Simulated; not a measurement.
## Which starts lead to the lowest ZrVTe₃ cell?

Theory: DFT PBE, scalar-relativistic, plane waves, PAW. Each cell gets a short relaxation within its symmetry: 420 eV, a coarse mesh through Γ, smearing of 0.2 eV, at most 16 steps to 0.08 eV/Å and 0.8 GPa. Magnetic atoms start with parallel moments. Energies are free energies per atom, good to about 0.1 eV/atom between metallic cells, end volumes are rough, and groups of ends are read at 0.1 Å.

The candidates are structure types from databases with the species swapped, cells proposed by chemical analogy and random cells on Wyckoff sites, with guessed sizes. Not shown: 3 further candidates, unfinished, in doubt or set aside.

```tsv
#	made from	sites	V start (Å³/atom)
1	Ho3AlC cell (Pm-3m)	Zr 1b; V 1a; Te 3c	29.7
2	MgNiH3 cell (Pm-3m)	Zr 1a; V 1b; Te 3c	21.8
3	random sites (P4/mmm)	Zr 1b; V 1d; Te 2g, 1a	32.5
4	BaTaS3 cell (P6_3/mmc)	Zr 2d; V 2a; Te 6h	25.2
5	proposed by analogy (P6_3/mmc)	Zr 2d; V 2a; Te 6h	25.6
6	random sites (Pm-3m)	Zr 1b; V 1a; Te 3d	33.0
7	CsInF3 cell (Fm-3m)	Zr 4b, 4a; V 8c; Te 24e	24.7
8	random sites (P4/mmm)	Zr 1c; V 1a; Te 1d, 2e	28.8
9	random sites (P-6m2)	Zr 1b; V 1a; Te 3j	27.6
10	proposed by analogy (Cmcm)	Zr 4c; V 4a; Te 4c, 8f	25.6
11	proposed by analogy (R3m)	Zr 3a; V 3a; Te 3a, 3a, 3a	25.6
12	random sites (P6/mmm)	Zr 1a; V 1b; Te 3g	32.6
13	proposed by analogy (P2_1/m)	Zr 2e; V 2e; Te 2e, 2e, 2e	25.6
```

Q: Which candidates end lowest after the short relaxation, and how do the others rank?

A: The lowest end has space group P2_1/m (No. 11) and 28.8 Å³/atom; only candidate 13 reaches it. The lowest start before relaxing, candidate 10, ends close behind. 2 other ends lie within 0.1 eV/atom of it, so the top isn't resolved yet.

| # | E start (eV/atom) | E end (eV/atom) | end group | V end (Å³/atom) | finished | same end as |
| --- | --- | --- | --- | --- | --- | --- |
| 13 | 0.21 | 0.00 | P2_1/m | 28.8 | yes | - |
| 10 | 0.12 | 0.04 | Cmcm | 25.5 | yes | - |
| 11 | 0.19 | 0.09 | R3m | 27.4 | yes | - |
| 5 | 1.08 | 0.61 | P6_3/mmc | 25.4 | yes | - |
| 4 | 0.87 | 0.61 | P6_3/mmc | 25.2 | yes | 5 |
| 2 | 1.28 | 0.87 | Pm-3m | 28.2 | yes | - |
| 6 | 1.00 | 0.91 | Pm-3m | 28.5 | yes | 2 |
| 9 | 4.81 | 0.92 | P-6m2 | 52.1 | yes | - |
| 7 | 2.68 | 0.93 | Pm-3m | 34.6 | yes | - |
| 1 | 1.09 | 0.96 | Pm-3m | 34.8 | yes | 7 |
| 3 | 2.58 | 1.22 | P4/mmm | 33.1 | yes | - |
| 12 | 2.33 | 1.27 | P6/mmm | 31.4 | yes | - |
| 8 | 2.66 | 1.77 | P4/mmm | 36.7 | yes | - |

Energies count from the lowest end; groups are read at 0.1 Å. Ends are matched loosely, so a merged end can be a slightly distorted copy, and ends listed apart can be strained forms of one structure.

No dispersion correction is applied, so the spacing and binding between layers, chains or molecules are poorly described (P2_1/m, R3m), and this can change margins and order among such cells. These runs have no spin–orbit coupling, which can matter for Te. Other magnetic orders may lie lower. The runs shown took about 38 CPU minutes on Arm Neoverse V1, a shared host. Some types were kept out of the candidates beforehand, so the set may lack a known form.
